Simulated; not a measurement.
Molecular dynamics on a 2×2×1 supercell (16 atoms) of BeZnSe2 (ordering on zincblende), relaxed with r2SCAN. Forces come from r2SCAN: Langevin thermostat and barostat (NPT), 800 K, steps of 1.5 fs. Classical nuclei, no spin polarisation; a few dozen steps show the first response, not equilibrium. The structure comes from a prototype and may be hypothetical.

```yaml
crystal:
  lattice:
    - [7.6262485636, 0.0, 0.0]
    - [0.0, 7.6262485636, 0.0]
    - [0.0, 0.0, 5.4659892865]
  atoms:
    - { symbol: Be, position: [0.0, 0.0, 0.0] }
    - { symbol: Se, position: [0.0, 0.25, 0.224996879] }
    - { symbol: Zn, position: [0.25, 0.25, 0.5] }
    - { symbol: Se, position: [0.25, 0.0, 0.775003121] }
    - { symbol: Be, position: [0.0, 0.5, 0.0] }
    - { symbol: Se, position: [0.0, 0.75, 0.224996879] }
    - { symbol: Zn, position: [0.25, 0.75, 0.5] }
    - { symbol: Se, position: [0.25, 0.5, 0.775003121] }
    - { symbol: Be, position: [0.5, 0.0, 0.0] }
    - { symbol: Se, position: [0.5, 0.25, 0.224996879] }
    - { symbol: Zn, position: [0.75, 0.25, 0.5] }
    - { symbol: Se, position: [0.75, 0.0, 0.775003121] }
    - { symbol: Be, position: [0.5, 0.5, 0.0] }
    - { symbol: Se, position: [0.5, 0.75, 0.224996879] }
    - { symbol: Zn, position: [0.75, 0.75, 0.5] }
    - { symbol: Se, position: [0.75, 0.5, 0.775003121] }
kpoints:
  mp_grid: { grid: [2, 2, 2] }
hamiltonian:
  xc: r2scan
scf:
  occupations: { method: fermi_dirac, width: 0.069 }
md:
  ensemble: npt_langevin
  temperature: 800
  timestep: 1.5
  n_steps: 40
  initial_velocities: maxwell_boltzmann
  seed: 6901
```

Command: `dft run input.yaml --threads 4 --pin off --max-ram 3686MiB --backend cpu --events-out ev --progress --plain --runs-dir out`.

```csv
step,t (fs),T (K),free energy F from step 0 (meV/atom),kinetic energy (meV/atom),pressure (GPa),volume (Å³/atom),largest force (eV/Å)
0,0,750,0.0,96.9,0.62,19.87,0.03
1,1.5,746,0.8,96.4,0.63,19.87,0.23
2,3,730,3.1,94.3,0.63,19.88,0.46
3,4.5,746,6.9,96.5,0.67,19.90,0.72
4,6,650,11.9,84.0,0.63,19.91,1.00
5,7.5,606,17.7,78.3,0.62,19.94,1.27
6,9,569,23.9,73.6,0.62,19.96,1.51
7,10.5,542,30.1,70.1,0.59,20.00,1.72
8,12,561,36.5,72.5,0.59,20.04,1.88
9,13.5,505,42.7,65.2,0.54,20.07,2.03
10,15,464,48.1,60.0,0.49,20.11,2.13
11,16.5,471,52.9,60.9,0.46,20.14,2.17
12,18,387,56.8,50.1,0.37,20.17,2.14
13,19.5,365,59.4,47.2,0.30,20.19,2.02
14,21,351,60.7,45.3,0.21,20.22,1.84
15,22.5,384,61.6,49.6,0.16,20.24,1.84
16,24,351,61.8,45.4,0.06,20.27,1.91
17,25.5,427,61.9,55.3,0.04,20.28,1.98
18,27,432,62.2,55.9,-0.02,20.30,2.04
19,28.5,460,62.9,59.4,-0.06,20.32,2.10
20,30,443,63.8,57.3,-0.14,20.35,2.15
```

The temperature starts at 750 K, is lowest at step 14 (351 K, 21 fs) and ends at 443 K. The thermostat hasn't had time to restore it. The atoms start on their lattice sites with kinetic energy alone, so much of it first passes into potential energy. The job's limit cut the run after 20 of 40 steps.

Positions (Å) and forces (eV/Å) at step 20:
```
cell (Å): 7.687 0.000 0.000; 0.000 7.687 0.000; 0.000 0.000 5.509
Be  -0.025   0.002  -0.033     0.037  -0.210   0.199
Se   0.010   1.902   1.207    -0.318   0.014   0.188
Zn   1.957   1.982   2.711    -0.910  -0.225   0.875
Se   1.863  -0.039   4.268     0.463   0.447  -0.431
Be  -0.267   3.783   0.073     1.063   0.530  -0.066
Se  -0.001   5.785   1.211    -0.498  -0.435   0.458
Zn   1.973   5.731   2.782    -0.434  -0.186  -0.111
Se   1.847   3.776   4.344    -0.024   0.311  -0.412
Be   3.837  -0.158  -0.174     0.119   0.821   0.100
Se   3.828   1.970   1.416     0.109  -0.241  -2.137
Zn   5.732   1.972   2.674     0.890  -0.335   0.322
Se   5.847   0.050   4.174    -0.785  -0.261   0.346
Be   3.749   3.710  -0.018     0.173   0.530   0.178
Se   3.794   5.866   1.167     0.502  -1.210   0.541
Zn   5.683   5.685   2.835     0.320   1.241  -1.311
Se   5.759   3.845   4.164    -0.707  -0.790   1.262
```

Run time: the r2SCAN dynamics run behind this (16 atoms in its input) was stopped at its time limit after 7.6 min of wall time on 4 threads (processor not recorded). The program was a development build.
